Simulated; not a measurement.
Here is a calculation.

File input.yaml:

```yaml
crystal:
  lattice:
    - [0.0, 3.391417, 3.391417]
    - [3.391417, 0.0, 3.391417]
    - [3.391417, 3.391417, 0.0]
  atoms:
    - { symbol: W, position: [0.0, 0.0, 0.0] }
    - { symbol: Te, position: [0.25, 0.25, 0.25] }
    - { symbol: Te, position: [0.75, 0.75, 0.75] }
hamiltonian:
  xc:
    exchange: pbe
    correlation: pbe
    exx: { coeff: 0.35, omega: 0.2078699 }
  pseudopotentials: { kind: paw }
kpoints:
  mp_grid: { grid: [4, 4, 4] }
scf:
  occupations: { method: fermi_dirac, width: 0.05 }
output:
  forces: true
  stress: true
  eigenvalues: true
  write_density: true
  write_potential: true
  elf: true
  volumetric_format: npy
```

Potentials or basis: built-in PAW.

Launch:

```console
$ dft run input.yaml --threads 2 --pin off --max-ram 5632MiB --backend cpu --events-out ev --progress --plain --runs-dir out
```

(1) Predict the band gap on the k mesh.

(2) Predict the pressure.

Results:

(1) none (metal or under the smearing width).

(2) -8.6 GPa.

Caveat: the k mesh is coarse (spacing up to 0.40 Å⁻¹), so the values aren't converged, least of all with exact exchange; the PAW data sets come from PBE, with cores solved anew for the run's functional, which leaves a small shift of forces and pressure; the thresholds are loose for stress.

Time and hardware: the run behind this (3 atoms in its input) took 41 s of wall time on 2 threads of Arm Neoverse N1, with a peak memory of 1 GiB. The host was shared with other jobs. The program was a development build.
